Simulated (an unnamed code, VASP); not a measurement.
**AlN in VASP and in the unnamed code**

Contents of INCAR:

```
PREC     = Accurate       # precision mode
ENCUT    = 520            # plane-wave cutoff, eV
EDIFF    = 1E-6           # SCF threshold, eV
ISMEAR   = -1             # smearing method
SIGMA    = 0.1            # smearing width, eV
LREAL    = F              # projectors in reciprocal space
LASPH    = T              # aspherical terms in the spheres
NELM     = 80             # most SCF steps
ALGO     = Normal         # electronic algorithm
ISIF     = 2              # what is computed and relaxed
LWAVE    = F              # write WAVECAR
LCHARG   = F              # write CHGCAR
GGA      = CA             # functional
NBANDS   = 11             # bands
```

KPOINTS

```
regular mesh
0
Gamma
  15 15 15
```

The input POSCAR:

```
AlN
1.0
    0.0000000000      1.7974636150      1.7974636150
    1.7974636150      0.0000000000      1.7974636150
    1.7974636150      1.7974636150      0.0000000000
Al N
1 1
Direct
    0.0000000000      0.0000000000      0.0000000000
    0.5000000000      0.5000000000      0.5000000000
```

Input for the unnamed code:

```yaml
crystal:
  lattice:
    - [0.0, 1.797463615, 1.797463615]
    - [1.797463615, 0.0, 1.797463615]
    - [1.797463615, 1.797463615, 0.0]
  atoms:
    - { symbol: Al, position: [0.0, 0.0, 0.0] }
    - { symbol: "N", position: [0.5, 0.5, 0.5] }
kpoints:
  mp_grid: { grid: [15, 15, 15] }
scf:
  occupations: { method: fermi_dirac, width: 0.1 }
hamiltonian:
  xc: lda
  pseudopotentials: { kind: paw }
output:
  forces: true
  stress: true
  eigenvalues: true
  populations: true
```

Change from the starting cell: volume scaled by 0.72, PAW files.

Alike in both runs: task single point; functional LDA; k mesh 15 × 15 × 15; occupations fermi-dirac, width 0.1 eV; no spin polarisation.

|  | VASP | unnamed code |
| --- | --- | --- |
| version | VASP 6.6.1 | unnamed code |
| potentials or method | VASP PAW LDA potentials, release 64 (Al, N) | PAW with the unnamed code's default frozen-core files, scalar-relativistic |
| plane-wave cutoff (eV) | 520 | 420 |
| valence electrons in the cell | 8 | 8 |

|  | VASP | unnamed code | unnamed code less VASP |
| --- | --- | --- | --- |
| gap on the k mesh at the Fermi level (eV) | 4.29 | 4.32 | +0.028 |
| pressure (GPa) | 175.6 | 171.3 | -4.27 |

Caveats: the cell as given lies far from equilibrium; so large a pressure means that the cell lies far from this level's equilibrium, or that cutoff or potentials fall short (VASP); an odd mesh through Γ misses points on the zone boundary, where band edges often lie.

Cost of the runs:

|  | VASP | unnamed code |
| --- | --- | --- |
| wall time | not given | 1.6 s |
| run on | 1 core | 1 thread |
| processor | AMD EPYC 7R43 (Zen 3) | Arm Neoverse V1 |
| launch command | `mpirun -np 1 vasp_std > vasp.out` | `dft run input.yaml --threads 1 --pin off --max-ram 2048MiB --backend cpu --events-out ev --progress --plain --runs-dir out` |

Each time is that of a single run on a host shared with other jobs, which can slow it. A run may also have computed things that aren't shown. The unnamed code was a development build. These times show the scale of the cost.
